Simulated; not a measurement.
# How far is this BN from the hull?

Method: DFT PBE, scalar-relativistic, plane waves, PAW. Settings: cutoff 420 eV, Γ-centred meshes spaced at most about 0.3 Å⁻¹, and about 0.25 Å⁻¹ or finer for metals (2π included), Gaussian smearing. No spin polarisation.

Energies over the elements count from the elements' standard structures at the same level (N₂ as a molecule), with no fitted energy shifts.

These are static total energies at zero pressure. Weakly bound directions are ill-defined at this level, which has no dispersion term (P6_3/mmc), and this can change margins and order among such cells.

The competitors are the elements and 2 reference phases of this chemical system (from databases or known types: B13N2, BN), relaxed at the same level; other known phases may be missing.

The candidate was reached from: 3-connected net, two elements alternating.

```cif
data_structure
_symmetry_space_group_name_H-M 'P-6m2'
_symmetry_Int_Tables_number 187
_cell_length_a 6.4000
_cell_length_b 6.4000
_cell_length_c 2.5096
_cell_angle_alpha 90.000
_cell_angle_beta 90.000
_cell_angle_gamma 120.000
_cell_volume 89.02
loop_
_atom_site_label
_atom_site_type_symbol
_atom_site_symmetry_multiplicity
_atom_site_Wyckoff_symbol
_atom_site_fract_x
_atom_site_fract_y
_atom_site_fract_z
_atom_site_occupancy
B1 B 3 j 0.53357 0.06713 0.00000 1
B2 B 1 d 0.33333 0.66667 0.50000 1
N1 N 3 k 0.46812 0.93624 0.50000 1
N2 N 1 e 0.66667 0.33333 0.00000 1
```

Task: Where does it stand against these competitors?

Result: Not the lowest form: another structure of the same formula lies lower. Its formation energy is -0.810 eV/atom. The lowest competing phase at this composition is this:

| phase | space group | source | share of atoms | ΔE_f (eV/atom) |
| --- | --- | --- | --- | --- |
| BN | P6_3/mmc (No. 194) | Materials Project | 1.0000 | -1.252 |

The candidate lies 0.44 eV/atom above this phase. The candidate matches no cell in the subsets of the Crystallography Open Database and the Materials Project at hand. A phase this far over the hull is unlikely to be made.
